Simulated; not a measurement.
# Trial structures of Mo2H3: starts and ends

Method: DFT PBE, scalar-relativistic, plane waves, PAW. Settings: cutoff 420 eV, Γ-centred meshes spaced at most about 0.3 Å⁻¹, and about 0.25 Å⁻¹ or finer for metals (2π included), Gaussian smearing. No spin polarisation in the final relaxations.

Each guess was relaxed in cell and atoms at zero pressure, within the symmetry of its start. Temperature and zero-point effects are left out. Coordination counts H atoms around Mo (those within 1.25 times the shortest such distance or 1.15 times the sum of covalent radii; a plus sign parts nearer from farther groups; the shortest distance is added where it is long for a bond; a slash parts the counts of unlike sites).

| guess | made from | start group | V start (Å³/atom) | end group | V end (Å³/atom) | coordination at the end | gap on mesh (eV) | E over the lowest end (meV/atom) |
| --- | --- | --- | --- | --- | --- | --- | --- | --- |
| 1 | random cell | P6mm | 12.7 | P6/mmm | 8.3 | Mo 6 | 0 | 804 |
| 2 | Zr3Cd2 type | Pmmm | 15.8 | ? | ? | ? | ? | ? |
| 3 | Dy2O3 type | P-3m1 | 10.1 | P-3m1 (La2O3 (A sesquioxide)) | 7.8 | Mo 7 | 0 | 0 |
| 4 | Mg2C3 type | C2/m | 9.6 | C2/m | 7.8 | Mo 5 | 0 | 212 |
| 5 | Tl2F3 type | Pm-3m | 11.9 | Pm-3m | 8.3 | Mo 6/12 | 0 | 511 |
| 6 | Ni3Se2 type | R32 | 10.4 | R32 | 8.0 | Mo 6 | 0 | 294 |

Guess 2 as it starts:

```
H Mo
1.0
     3.51132    0.00000    0.00000
     0.00000    4.31958    0.00000
     0.00000    0.00000    5.20735
H Mo
3 2
Direct
  0.00000 0.00000 0.50000
  0.50000 0.00000 0.00000
  0.00000 0.00000 0.00000
  0.50000 0.50000 0.50000
  0.50000 0.00000 0.50000
```

Q: Predict the end of this guess and its energy over the lowest end.

A: It ends in space group P4/mmm (No. 123), with a = 3.308 Å, c = 4.887 Å, 10.7 Å³/atom and no gap. It lies 1.23 eV/atom over the lowest end, above guess 1 and so the highest of the set. Counting H atoms around Mo, this end has Mo 4/8+8 from 3.0 Å and the lowest (guess 3) has Mo 7.

```yaml
crystal:
  lattice:
    - [3.30788, 0.00000, 0.00000]
    - [0.00000, 3.30788, 0.00000]
    - [0.00000, 0.00000, 4.88655]
  atoms:
    - { symbol: H, position: [0.50000, 0.00000, 0.00000] }
    - { symbol: H, position: [0.00000, 0.50000, 0.00000] }
    - { symbol: H, position: [0.00000, 0.00000, 0.00000] }
    - { symbol: Mo, position: [0.50000, 0.50000, 0.50000] }
    - { symbol: Mo, position: [0.50000, 0.50000, 0.00000] }
```

The zero of energy is the elements' standard structures at the same level (H₂ as a molecule); no fitted shifts are applied.

Q: Is the lowest end bound against the elements?

A: Too close to call: its formation energy is 0.00 eV/atom. The formation energy is too near zero to say whether this cell lies below the elements.

A magnetic state wasn't ruled out in cells without spin, among them P4/mmm. With hydrogen, zero-point motion can shift formation energies by some tens of meV/atom. With atoms moved at random, P-3m1 came back. Other cells relaxed within their symmetry can be saddle points. A lower structure may well exist outside this small set. Some candidate types were left out of the draw beforehand, so a known form may be missing.

Timing: 6 of the runs behind this (PBE cell relaxation; inputs of 5 atoms) needed 17 s to 2.8 min of wall time each (median 75 s), on one thread of Intel Xeon Platinum 8259CL (Skylake/Cascade Lake). Launch command: `dft run input.yaml --threads 1 --pin off --max-ram 2560MiB --backend cpu --events-out ev --progress --plain --runs-dir out`. The hosts were shared, and the program was a development build.
